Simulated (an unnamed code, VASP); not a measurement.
# Two plane-wave programs on BaO

```
Ba O
1.0
     0.00000    2.66106    2.86209
     2.66106    0.00000    2.86209
     2.66106    2.66106    0.00000
Ba O
1 1
Direct
  0.00000 0.00000 0.00000
  0.50000 0.50000 0.50000
```

Change from the starting cell: epitaxial_xy strain -4.0%.

Alike in both runs: task single point; functional HSE06; k mesh 6 × 6 × 6; no spin polarisation.

|  | VASP | unnamed code |
| --- | --- | --- |
| version | VASP 6.6.1 | unnamed code |
| potentials or method | VASP PAW PBE potentials, release 64 (Ba_sv, O) | plane waves, PAW |
| plane-wave cutoff (eV) | 520 | 420 |
| occupations | gaussian, width 0.01 eV | fixed |
| valence electrons in the cell | 16 | 16 |

|  | VASP | unnamed code | unnamed code less VASP |
| --- | --- | --- | --- |
| gap on the k mesh at the Fermi level (eV) | 2.85 | 2.93 | +0.087 |
| pressure (GPa) | 6.5 | 4.4 | -2.08 |
| largest component of the traceless stress (GPa) | 5.64 | 4.52 | -1.118 |

The unnamed code warned: «stress_exchange_threshold_loose».

Caveats: the PAW data sets were made with another functional, which shifts forces and pressure a little (VASP); spin-orbit coupling is left out, which moves the levels of the heavy elements. A k mesh can miss the band edges.
